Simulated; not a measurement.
The calculation used an electronic-structure code, DFT PBE, scalar-relativistic, plane waves, PAW. Settings: cutoff 420 eV, Γ-centred meshes spaced at most about 0.3 Å⁻¹, and about 0.25 Å⁻¹ or finer for metals (2π included), Gaussian smearing. Cells run with spin keep no moment; the others have no spin polarisation.

Each guess is relaxed in cell and atoms at zero pressure, on a coarse mesh first where it starts far from rest and then on a converged one. The steps can't lower the symmetry of the start, but it can rise. Energies are static (0 K, no zero-point motion).

Two unrelaxed guesses for BeZn4O:

A.

```cif
data_structure
_symmetry_space_group_name_H-M 'F-43m'
_symmetry_Int_Tables_number 216
_cell_length_a 6.8867
_cell_length_b 6.8867
_cell_length_c 6.8867
_cell_angle_alpha 90.000
_cell_angle_beta 90.000
_cell_angle_gamma 90.000
_cell_volume 326.62
loop_
_atom_site_label
_atom_site_type_symbol
_atom_site_symmetry_multiplicity
_atom_site_Wyckoff_symbol
_atom_site_fract_x
_atom_site_fract_y
_atom_site_fract_z
_atom_site_occupancy
Be1 Be 4 d 0.25000 0.25000 0.75000 1
Zn1 Zn 16 e 0.37578 0.12422 0.12422 1
O1 O 4 a 0.00000 0.00000 0.00000 1
```

B.

```cif
data_structure
_symmetry_space_group_name_H-M 'P4/mmm'
_symmetry_Int_Tables_number 123
_cell_length_a 3.9534
_cell_length_b 3.9534
_cell_length_c 5.4600
_cell_angle_alpha 90.000
_cell_angle_beta 90.000
_cell_angle_gamma 90.000
_cell_volume 85.34
loop_
_atom_site_label
_atom_site_type_symbol
_atom_site_symmetry_multiplicity
_atom_site_Wyckoff_symbol
_atom_site_fract_x
_atom_site_fract_y
_atom_site_fract_z
_atom_site_occupancy
Be1 Be 1 c 0.50000 0.50000 0.00000 1
Zn1 Zn 4 i 0.00000 0.50000 0.70093 1
O1 O 1 a 0.00000 0.00000 0.00000 1
```

Task: Where do they end, and which end is lower?

Result: B ends lower, by 0.31 eV/atom. A: F-43m at 13.6 Å³/atom → F-43m at 14.1 Å³/atom; B: P4/mmm at 14.2 Å³/atom → P4/mmm at 13.8 Å³/atom. Counting Be or Zn atoms around O (for each partner element, those within 1.25 times its shortest distance or 1.15 times the sum of covalent radii, where it is the nearest in units of that sum or under 1.3; the shortest distance is added where it exceeds 1.18 times the sum of covalent radii), the end of A has O 12 from 2.9 Å and the end of B has O 8 from 2.5 Å. End of A. Conventional cell: a = 6.969 Å. Around Be lie 12 Zn at 2.89 Å and 4 O at 3.02 Å; Zn is surrounded by 6 Zn at 2.46–2.47 Å, 3 Be at 2.89 Å and 3 O at 2.89 Å; around O lie 12 Zn at 2.89 Å and 4 Be at 3.02 Å (long against covalent radii, as for large ions). End of B. Conventional cell: a = 3.842 Å, c = 5.594 Å. Be has 8 Zn at 2.46 Å and 4 O at 2.72 Å; Zn has 2 Be at 2.46 Å, 2 O at 2.46 Å, 1 Zn at 2.52 Å, 4 Zn at 2.72 Å and 1 Zn at 3.08 Å; O is surrounded by 8 Zn at 2.46 Å and 4 Be at 2.72 Å.

Ends held by symmetry can be saddle points. Neither end is the lowest form computed: that has space group P3m1 (No. 156) and lies 1.00 eV/atom below the better end. Even the lowest of the cells shown lies +0.14 eV/atom against the elements. Some types were kept out of the candidates beforehand, so the set may lack a known form.
